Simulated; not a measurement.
input.yaml

```yaml
crystal:
  lattice:
    - [4.5043060185, 0.0, 0.0]
    - [-2.2521530093, 3.9008434385, 0.0]
    - [0.0, 0.0, 2.6801566923]
  atoms:
    - { symbol: Pd, position: [0.0, 0.0, 0.0] }
    - { symbol: Pd, position: [0.3333333333, 0.6666666667, 0.5] }
    - { symbol: Pd, position: [0.6666666667, 0.3333333333, 0.5] }
hamiltonian:
  xc: pbe
  pseudopotentials:
    kind: paw
    paw:
      Pd: "pseudopotentials/Pd.paw"
basis:
  ecutwfc: 420
  fft_grid_basis: typed
kpoints:
  mp_grid: { grid: [11, 11, 15], shift: [0, 0, 0] }
magnetization:
  spin_polarized: false
scf:
  occupations: { method: fermi_dirac, width: 0.1 }
output:
  stress: true
```

and its output:

```
Engine: dft, x86_64-unknown-linux-gnu
Pseudopotentials: kind: paw
Pseudopotential: Pd, paw, valence charge 18, recommended cutoff 420 eV (normal) 
Functional definition: PBE
  parameter kappa = 0.804
  parameter beta = 0.06672455060314922
  exchange = pbe_x(kappa = kappa, mu = beta*pi^2/3)
  correlation = pbe_c(beta = beta)
Crystal: 3 atoms, lattice volume = 47.092 Å³
Basis set: ecut = 420 eV, 927 PW (Γ)
Bands: 31, of which v1, the nominal top of the filled ones, is band 27 counted from 1 (26 counted from 0)
Symmetry: 24 space group operations
Space group: P6/mmm (ITA 191), of the structure as read, at distance tolerance 3.6e-5 Å
k-points: 128 of 1815
Non-local potential: Pd, projectors of the file, l = 0: 2, l = 1: 2, l = 2: 2, l = 3: 1
PAW form: soft (Blöchl's): semilocal exchange-correlation on the pseudo side does not see the compensation charge
PAW one-centre angular grid: Pd, 590 points (default); XC on 64 Gauss nodes
Initial density: superposition of atomic densities (neutral atoms: chi_scale 0, normalization atom), corrected by the library's trained network
Initial wavefunctions: pseudopotential atomic-orbital guess
Functional: x = pbe(κ = 0.804, μ = 0.2195149727645171), c = pbe(β = 0.06672455060314922)
SCF iter   1: F=—  HF=-20918.326509 eV  |F-HF|=—  |Δ(HF+E_count)|=         —  Δρ=7.45e-3  dr2=3.48e-2  ethr=1.77e-3  ⟨swp⟩=5.2  Hψ=14798  notcnv=0
SCF iter   2: F=—  HF=-20918.325287 eV  |F-HF|=—  |Δ(HF+E_count)|=   1.22e-3  Δρ=3.25e-3  dr2=8.17e-3  ethr=6.45e-5  ⟨swp⟩=1.0  Hψ=4992  notcnv=0
SCF iter   3: F=—  HF=-20918.325031 eV  |F-HF|=—  |Δ(HF+E_count)|=   2.56e-4  Δρ=7.09e-4  dr2=4.64e-4  ethr=1.51e-5  ⟨swp⟩=1.0  Hψ=3968  notcnv=0
SCF iter   4: F=—  HF=-20918.324987 eV  |F-HF|=—  |Δ(HF+E_count)|=   4.32e-5  Δρ=1.74e-4  dr2=1.41e-5  ethr=8.60e-7  ⟨swp⟩=1.4  Hψ=4283  notcnv=0
SCF iter   5: F=—  HF=-20918.324988 eV  |F-HF|=—  |Δ(HF+E_count)|=   5.27e-7  Δρ=5.50e-5  dr2=1.80e-6  ethr=2.61e-8  ⟨swp⟩=2.1  Hψ=5843  notcnv=0
SCF iter   6: F=-20918.324988 eV  HF=-20918.324988 eV  |F-HF|=1.47e-8  |Δ(HF+E_count)|=   4.98e-8  Δρ=1.27e-5  dr2=5.35e-8  ethr=1.85e-10  ⟨swp⟩=3.0  Hψ=14508  notcnv=0
SCF 1 converged in 6 iterations: F = -20918.324988 eV  dr2 = 5.35e-8
SCF converged after 6 iterations
Free energy (F): -20918.324988 eV
Harris-Foulkes:  -20918.324988 eV  (|F-HF|=1.47e-8)
Internal energy: -20918.140617 eV  (E = F + TS)
E sigma→0 (E₀):  -20918.232802 eV
Entropy (-TS):   -0.184371 eV (-61.457 meV/atom)
Fermi energy:    18.244295 eV
--- Per-component energies (eV) ---
  E_band       = -483.665621
  E_kinetic    = 1539.584436
  E_local      = -5533.886942  (includes V_loc(G=0)·N_el)
  E_nonlocal   = 652.296124
  E_hartree    = 2240.268048
  E_xc         = -504.946063
  E_vxc        = -633.380802  (∫ρ·V_xc dr)
  E_paw        = -11251.080556  (= ΣΔE_a)
  E_vpaw       = -988.812291  (= ΣTr[D̂ρ^β])
  E_aug_tail   = 0.000610  (compensation charges beyond the density's cutoff)
  E_ewald      = -8060.376275
  E_smearing   = -0.184371  (= −TS)
  E_closure    = -0.000000  (closes the sum)
  Σ components = -20918.324988   (vs F -20918.324988, Δ=0.00e0)
--- Stress (GPa, compression-positive) ---
        0.004993       0.000000       0.000000
        0.000000       0.004993       0.000000
        0.000000       0.000000       0.148113
  P = ⅓ Tr σ = 0.0527 GPa (0.527 kbar)
```

Cost: the PBE equation of state behind this (3 atoms in its input) needed 17 s of wall time on one thread (processor not recorded). The program was a development build.
